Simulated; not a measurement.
Computed with an electronic-structure code, DFT PBE, scalar-relativistic, plane waves, PAW. Settings: cutoff 420 eV, Γ-centred meshes spaced at most about 0.3 Å⁻¹, and about 0.25 Å⁻¹ or finer for metals (2π included), Gaussian smearing. No spin polarisation.

All energies are static (0 K, no zero-point motion).

Two forms of Sn₃O were relaxed alike.

A.

```cif
data_structure
_symmetry_space_group_name_H-M 'P6_322'
_symmetry_Int_Tables_number 182
_cell_length_a 6.0537
_cell_length_b 6.0537
_cell_length_c 5.7848
_cell_angle_alpha 90.000
_cell_angle_beta 90.000
_cell_angle_gamma 120.000
_cell_volume 183.60
loop_
_atom_site_label
_atom_site_type_symbol
_atom_site_symmetry_multiplicity
_atom_site_Wyckoff_symbol
_atom_site_fract_x
_atom_site_fract_y
_atom_site_fract_z
_atom_site_occupancy
Sn1 Sn 6 g 0.33392 0.00000 0.00000 1
O1 O 2 c 0.33333 0.66667 0.25000 1
```

B.

```cif
data_structure
_symmetry_space_group_name_H-M 'R-3c:H'
_symmetry_Int_Tables_number 167
_cell_length_a 5.7624
_cell_length_b 5.7624
_cell_length_c 19.0743
_cell_angle_alpha 90.000
_cell_angle_beta 90.000
_cell_angle_gamma 120.000
_cell_volume 548.51
loop_
_atom_site_label
_atom_site_type_symbol
_atom_site_symmetry_multiplicity
_atom_site_Wyckoff_symbol
_atom_site_fract_x
_atom_site_fract_y
_atom_site_fract_z
_atom_site_occupancy
Sn1 Sn 18 e 0.66586 0.66667 0.41667 1
O1 O 6 b 0.00000 0.00000 0.50000 1
```

Task: Which form is favoured at zero pressure, and by what margin per atom?

Result: They are level within the accuracy (2 meV/atom apart, with B the lower in these runs). A has space group P6_322 (No. 182), 22.9 Å³/atom and no gap on its mesh; B has the anti-AlF3 type, space group R-3c (No. 167), 22.9 Å³/atom and no gap. In A, Sn has 2 O at 2.48 Å and 12 Sn at 3.49–3.53 Å; O is surrounded by 6 Sn at 2.48 Å. In B, Sn has 2 O at 2.49 Å, 6 Sn at 3.32–3.33 Å and 6 Sn at 3.71–3.72 Å; O is surrounded by 6 Sn at 2.49 Å. Both come from invented guesses.

The k mesh leaves some 4 meV/atom of noise in the energy of each metallic cell. Cells relaxed within their symmetry can be saddle points.
